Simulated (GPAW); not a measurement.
Crystal: NiO.

```
Ni O
1.0
     2.50462    0.00000    0.00000
     0.00000    2.50462    0.00000
     0.00000    0.00000    2.50462
Ni O
1 1
Direct
  0.00000 0.00000 0.00000
  0.50000 0.50000 0.50000
```

Measurements of this composition are mostly on another form, of space group No. 225.

Base run:

```yaml
Program: GPAW 26.7.0
Functional: r2SCAN
Potentials_or_basis: GPAW PAW data sets (gpaw-data 1.2.1)
Cutoff: 800 eV
Basis: pw
k_mesh: 11 × 11 × 11
Occupations: fermi-dirac, width 0.05 eV
Spin: collinear spin, ferromagnetic start
Starting_moments: "[1.0, 0.0] μB"
Hubbard_terms: Ni d U = 4 eV
```

Its results: band gap on the k mesh none (metal or under the smearing width); pressure 31.9 GPa; net moment 2.00 μB per cell; site moments Ni +1.59; O +0.33 μB.

The run is repeated on the same cell with these changes: hubbard terms from Ni d U = 4 eV to Ni d U = 8 eV. What comes out?

Band gap on the k mesh none (metal or under the smearing width); pressure 29.2 GPa; net moment 2.00 μB per cell; site moments Ni +1.65; O +0.28 μB.

Caveats: the stock nickel data set gives pressures a few GPa off other programs; the pressure on the cell as given is tens of GPa; the PAW data sets were made with another functional, which shifts forces and pressure a little; a cell with one magnetic atom can't hold antiferromagnetic order, which such compounds often take.

Timing: of two timed runs behind this (r2SCAN+U single point; inputs of 2 atoms), the shorter took 3.3 min of wall time and the longer 3.7 min, on one thread of Arm Neoverse V1. The hosts were shared, so the times are rough.
